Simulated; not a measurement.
Several occupations of a rutile lattice at one composition, 3 Sn, 3 Mo; 12 O. Sites, in fractions of the cell 0.000 -4.533 2.946; -4.533 0.000 2.946; -4.533 -4.533 -2.946 Å:

| cell | sites |
| --- | --- |
| all | Mo (0.33 0.33 0.67), O (0.03 0.64 0.17), O (0.10 0.10 0.20), O (0.23 0.23 0.46), O (0.30 0.69 0.50), O (0.36 0.97 0.83), O (0.43 0.43 0.87), O (0.56 0.56 0.13), O (0.64 0.03 0.17), O (0.69 0.30 0.50), O (0.77 0.77 0.54), O (0.90 0.90 0.80), O (0.97 0.36 0.83) |
| 1 | Mo (0.33 0.33 0.17), Mo (0.67 0.67 0.83), Sn (0.00 0.00 0.00), Sn (0.67 0.67 0.33), Sn (1.00 1.00 0.50) |
| 2 | Mo (0.33 0.33 0.17), Mo (1.00 1.00 0.50), Sn (0.00 0.00 0.00), Sn (0.67 0.67 0.33), Sn (0.67 0.67 0.83) |
| 3 | Mo (0.00 0.00 0.00), Mo (0.67 0.67 0.33), Sn (0.33 0.33 0.17), Sn (0.67 0.67 0.83), Sn (1.00 1.00 0.50) |

Each was relaxed without symmetry on coarser meshes and computed once more. Computed with DFT PBE, scalar-relativistic, plane waves, PAW.

Cutoff 420 eV; k points 6×6×5 on the computed 18-atom cell (Γ-centred); Gaussian smearing, width 0.10 eV; no spin polarisation.

Warren–Cowley parameters of the first shell of the sublattice with most elements (negative: unlike neighbours preferred):
| cell | Mo-Sn |
| --- | --- |
| 1 | -0.33 |
| 2 | -0.33 |
| 3 | 1.00 |

Cells 1 and 2 are most likely one occupation up to symmetry.

Forces of up to 0.06 eV/Å remain on the final mesh.

Which occupation is lowest in energy, and by how much?

Cells 1, 2 are lowest, within 8 meV/atom of each other and so too close to rank here.
```csv
cell,E − E(lowest) (meV/atom),V (Å³/atom)
1,0.0,11.99
2,0.0,11.99
3,47.9,12.14
```

Cost: 6 runs of about 37 core-minutes in all (earlier runs that led there not counted), on Arm Neoverse V1 (shared hosts).